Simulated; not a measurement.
Kick test of a cell of Ti₃AlN

It was reached by relaxing an invented guess, and it needn't be the stable form of this composition.

All numbers below come from an electronic-structure code, DFT PBE, scalar-relativistic, plane waves, PAW. Settings: cutoff 420 eV, Γ-centred mesh 10×10×10 on the computed 5-atom cell, Gaussian smearing of 0.10 eV; no spin polarisation.

The cell below (5 atoms, space group Pm-3m (No. 221)) is relaxed within its symmetry.

```
Ti Al N
1.0
     4.12664    0.00000    0.00000
     0.00000    4.12664    0.00000
     0.00000    0.00000    4.12664
Ti Al N
3 1 1
Direct
  0.00000 0.50000 0.50000
  0.50000 0.50000 0.00000
  0.50000 0.00000 0.50000
  0.00000 0.00000 0.00000
  0.50000 0.50000 0.50000
```

For the test a repeat of it with 10 atoms (edges 4.13, 4.13, 8.25 Å) was strained at random (σ = 1.5 % a component), the atoms were moved at random (σ = 0.15 Å), and all was relaxed again on a coarse 6×6×4 mesh (in the run’s order of axes) with 0.20 eV smearing, with no symmetry imposed.

Problem. Does it come back?

Solution. It returns, within 1 meV/atom of the unmoved cell on that mesh and with the same symmetry when read at 0.1 Å (P2/m at 0.01 Å, so small strains and shifts remain). No instability shows in this cell; modes of other wave vectors, which need another repeat, aren't tested.

Wall time of the runs, where recorded: PBE single point (10 atoms), 6.8 s; PBE cell relaxation (2 runs, 5 to 10 atoms), 11 s to 2.5 min each. They ran on one thread of Intel Xeon 6975P-C (Granite Rapids). This isn't a like-for-like benchmark. The hosts were shared, so the times are rough. The program was a development build.
